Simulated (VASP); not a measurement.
# BeTe: an input that fails (relaxed cell and band gap)

BeTe, F-43m (no. 216), 2 atoms in the cell.

INCAR:
```
SYSTEM = BeTe
ALGO = Normal
EDIFF = 1E-7
EDIFFG = -0.005
ENCUT = 600
GGA = LIBXC
GGA_COMPAT = .FALSE.
IBRION = 2
ISIF = 3
ISMEAR = 0
LASPH = .TRUE.
LCHARG = .FALSE.
LREAL = .FALSE.
LWAVE = .FALSE.
NELM = 80
NSW = 20
PREC = Accurate
SIGMA = 0.02
```

KPOINTS:
```
k-points
0
Gamma
  6 6 6
```

POSCAR:
```
BeTe
1.0
    0.0000000000      2.7700000000      2.7700000000
    2.7700000000      0.0000000000      2.7700000000
    2.7700000000      2.7700000000      0.0000000000
Te Be
1 1
Direct
    0.7500000000      0.7500000000      0.7500000000
    0.0000000000      0.0000000000      0.0000000000
```

Commands:
```
cat potpaw_PBE.64/Te/POTCAR potpaw_PBE.64/Be/POTCAR > POTCAR
mpirun -np 1 vasp_std > vasp.out
```

VASP stops with:
```
XC_FOCK_READER: Libxc is attempted to be used, but neither LIBXC1 nor LIBXC2 is specified. ---->  I REFUSE TO CONTINUE WITH THIS SICK JOB ... BYE!!! <----
```

Cause: library asked for but no functional named.

The VASP run behind this (2 atoms in its input) lasted 0.5 s of wall time on one MPI rank of Intel Xeon 6975P-C (Granite Rapids). The host was shared, so the time is rough.
